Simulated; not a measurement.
## Relaxing an invented SnGe3 structure

The calculation used DFT PBE, scalar-relativistic, plane waves, PAW. Cutoff 420 eV, Gaussian smearing, Γ-centred meshes. Cell and atoms relax first on a coarse mesh, the cell is then made exact in the group found at 0.06 to 0.08 Å, and last on a converged mesh; the steps can't lower the symmetry of their start. No spin polarisation.

This trial cell of SnGe3 was written down by chemical analogy (R-3m, No. 166). Its size is a guess.

```cif
data_structure
_symmetry_space_group_name_H-M 'R-3m:H'
_symmetry_Int_Tables_number 166
_cell_length_a 4.1500
_cell_length_b 4.1500
_cell_length_c 40.6700
_cell_angle_alpha 90.000
_cell_angle_beta 90.000
_cell_angle_gamma 120.000
_cell_volume 606.60
loop_
_atom_site_label
_atom_site_type_symbol
_atom_site_symmetry_multiplicity
_atom_site_Wyckoff_symbol
_atom_site_fract_x
_atom_site_fract_y
_atom_site_fract_z
_atom_site_occupancy
Sn1 Sn 6 c 0.66667 0.33333 0.67708 1
Ge1 Ge 6 c 0.66667 0.33333 0.92708 1
Ge2 Ge 6 c 0.00000 0.00000 0.90625 1
Ge3 Ge 6 c 0.33333 0.66667 0.82292 1
```

Energies over the elements count from the elements' standard structures at the same level, with no fitted energy shifts. The references include grey tin.

Question: Which structure results?

Answer: The symmetry stays R-3m (No. 166). The volume per atom grows by 7.0 %, from 25.3 to 27.0 Å³. The shortest distance goes from 2.54 Å (Sn–Ge, Ge–Ge and Sn–Sn) to 2.51 Å (Ge–Ge). Conventional cell: a = 4.221 Å, c = 42.062 Å. Around Sn lie 1 Ge at 2.68 Å and 3 Sn at 2.77 Å; around Ge on its first site lie 3 Ge at 2.56 Å and 1 Sn at 2.68 Å; Ge on its second site is surrounded by 4 Ge at 2.51–2.56 Å; Ge on its third site is surrounded by 4 Ge at 2.51–2.56 Å.

Space group R-3m:H (No. 166). a = 4.221 Å, b = 4.221 Å, c = 42.062 Å, α = 90.00°, β = 90.00°, γ = 120.00°
```csv
atom,site,symmetry,x,y,z
Sn,6c,3m,0.6667,0.3333,0.6822
Ge,6c,3m,0.6667,0.3333,0.9207
Ge,6c,3m,0.0000,0.0000,0.9022
Ge,6c,3m,0.3333,0.6667,0.8241
```

Question: Give its energy and gap.

Answer: The formation energy is +0.08 eV/atom. The gap on the 12×12×12 mesh of the 8-atom cell is 0 eV (a metal).

It can't be a ground state, since the elements alone are lower.

The last run used Gaussian smearing of 0.10 eV. The zero gap may come from the functional, which often closes small gaps. A structure relaxed within its symmetry needn't be a true minimum. Another cell of the same search, in I-42d, lies 52 meV/atom lower, so this cell isn't the stable form at this level.

Cost: 3 of the runs behind this (PBE cell relaxation; inputs of 8 atoms) needed 66 s to 17 min of wall time each, on one thread of Arm Neoverse V1. Launch command: `dft run input.yaml --threads 1 --pin off --max-ram 2560MiB --backend cpu --events-out ev --progress --plain --runs-dir out`. The hosts were shared, so the times are rough. The program was a development build.
